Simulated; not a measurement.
Recipe of this trial structure of Lu2ScN3: random cell by space group and Wyckoff sites (P-6m2, No. 187). The dimensions are guesses.

```cif
data_structure
_symmetry_space_group_name_H-M 'P-6m2'
_symmetry_Int_Tables_number 187
_cell_length_a 4.1508
_cell_length_b 4.1508
_cell_length_c 7.9069
_cell_angle_alpha 90.000
_cell_angle_beta 90.000
_cell_angle_gamma 120.000
_cell_volume 117.98
loop_
_atom_site_label
_atom_site_type_symbol
_atom_site_symmetry_multiplicity
_atom_site_Wyckoff_symbol
_atom_site_fract_x
_atom_site_fract_y
_atom_site_fract_z
_atom_site_occupancy
Lu1 Lu 2 i 0.66667 0.33333 0.81995 1
Sc1 Sc 1 a 0.00000 0.00000 0.00000 1
N1 N 2 g 0.00000 0.00000 0.21746 1
N2 N 1 b 0.00000 0.00000 0.50000 1
```

Method: DFT PBE, scalar-relativistic, plane waves, PAW. Cutoff 420 eV, Gaussian smearing, Γ-centred meshes. Cell and atoms relax first on a coarse mesh and then on a finer one. In between, the cell is made exact in the group found at 0.06 Å. In metals the finer mesh still leaves noise of several meV/atom or more. The steps can't lower the symmetry of their start. No spin polarisation in the relaxation; trial moments died out in a coarse test.

A guess keeps its type if space group and coordination stay and the shape of the cell changes little (axis ratios within about 15 %, angles within 6°); the volume may change.

Q: Does this structure survive the relaxation?

A: It doesn't keep its type. The symmetry stays P-6m2 (No. 187). The volume per atom shrinks by 20.2 %, from 19.7 to 15.7 Å³. The shortest distance goes from 1.72 Å (Sc–N) to 2.00 Å (Sc–N). The ratio c/a of the conventional cell changes by a factor of 1.38. Counting neighbours within 15 % of an atom's shortest distance, the start has Lu 3, N 1/2, Sc 2 and the end Lu 6, N 4/8, Sc 2. In detail, at the end Lu has 3 N at 2.24 Å, 3 N at 2.51 Å, 1 Lu at 3.06 Å, 6 Lu at 3.46 Å and 3 Sc at 3.62 Å; Sc has 2 N at 2.00 Å, 6 Sc at 3.46 Å and 6 Lu at 3.62 Å; N on a site of symmetry 3m has 1 Sc at 2.00 Å, 3 Lu at 2.24 Å and 1 N at 2.56 Å; 1 more site not described.

```cif
data_structure
_symmetry_space_group_name_H-M 'P-6m2'
_symmetry_Int_Tables_number 187
_cell_length_a 3.4551
_cell_length_b 3.4551
_cell_length_c 9.1061
_cell_angle_alpha 90.000
_cell_angle_beta 90.000
_cell_angle_gamma 120.000
_cell_volume 94.14
loop_
_atom_site_label
_atom_site_type_symbol
_atom_site_symmetry_multiplicity
_atom_site_Wyckoff_symbol
_atom_site_fract_x
_atom_site_fract_y
_atom_site_fract_z
_atom_site_occupancy
Lu1 Lu 2 i 0.66667 0.33333 0.66802 1
Sc1 Sc 1 a 0.00000 0.00000 0.00000 1
N1 N 2 g 0.00000 0.00000 0.21937 1
N2 N 1 b 0.00000 0.00000 0.50000 1
```

Energies over the elements count from the elements' standard structures at the same level (N₂ as a molecule), with no fitted energy shifts.

Q: At what energy does it end?

A: −0.87 eV/atom.

The last run used a 12×12×4 mesh (in the run's order of axes) for its 6-atom cell and Gaussian smearing of 0.10 eV. Symmetry constrained the relaxation, so the result can be a saddle point. Another cell of Lu2ScN3 relaxed alike, in P-3m1, lies 0.91 eV/atom lower, so this cell isn't the stable form at this level.

In counts of neighbours, a slash parts the counts of unlike sites.

Wall time of the runs with 6 atoms in the input, where recorded: PBE single point (2 runs), 11 to 40 s each; PBE cell relaxation (3 runs), 1.9 to 3.2 min each. They ran on one thread of Arm Neoverse V1. Launch command: `dft run input.yaml --threads 1 --pin off --max-ram 2560MiB --backend cpu --events-out ev --progress --plain --runs-dir out`. The times give a sense of scale, and aren't a controlled comparison. The hosts were shared, so the times are rough. The program was a development build.
